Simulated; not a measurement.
**PtRh: the effect of Hubbard term**

Crystal: PtRh.

```
Rh Pt
1.0
     0.00000    2.58333    2.58333
     2.58333    0.00000    2.58333
     2.58333    2.58333    0.00000
Rh Pt
1 1
Direct
  0.50000 0.50000 0.50000
  0.00000 0.00000 0.00000
```

The cell was built by a generator and needn't be a form met in nature.

Alike in all runs:

```yaml
Program: an electronic-structure code
Task: density of states
Functional: PBEsol
Potentials_or_basis: built-in PAW
Cutoff: "420 eV (not typed: the program's choice for these potentials)"
k_mesh: 9 × 9 × 9
Occupations: fermi-dirac, width 0.05 eV
Spin: no spin polarisation
Hubbard_projectors: ortho-atomic (the default)
Double_counting: fll (the default)
```

```tsv
Hubbard term	pressure (GPa)
none	-8.0
Pt d U = 2 eV, Rh d U = 2 eV	-8.0
Pt d U = 3 eV, Rh d U = 3 eV	-7.2
Pt d U = 4 eV, Rh d U = 4 eV	?
Pt d U = 5 eV, Rh d U = 5 eV	-4.2
```

Question: What does the run with Hubbard term Pt d U = 4 eV, Rh d U = 4 eV give?

Answer: Pressure -6.0 GPa.

Worked out: A parabola through the other rows of the pressure, of slope 1.51 GPa per eV there, gives -6.0 GPa, against the run's -6.0.

Caveats: the PAW data sets come from PBE, with cores solved anew for the run's functional, which leaves a small shift of forces and pressure; U without spin polarisation on a metal has little footing (some runs); the U is typed as a test and isn't derived for this compound (some runs).

Timing: 5 timed runs behind this (inputs of 2 atoms) took 2 to 3.3 s of wall time each (median 2.5 s), on 2 threads of Intel Xeon Platinum 8488C (Sapphire Rapids). Launch command: `dft run input.yaml --threads 2 --pin off --max-ram 5632MiB --backend cpu --events-out ev --progress --plain --runs-dir out`. The hosts were shared with other jobs. The program was a development build.
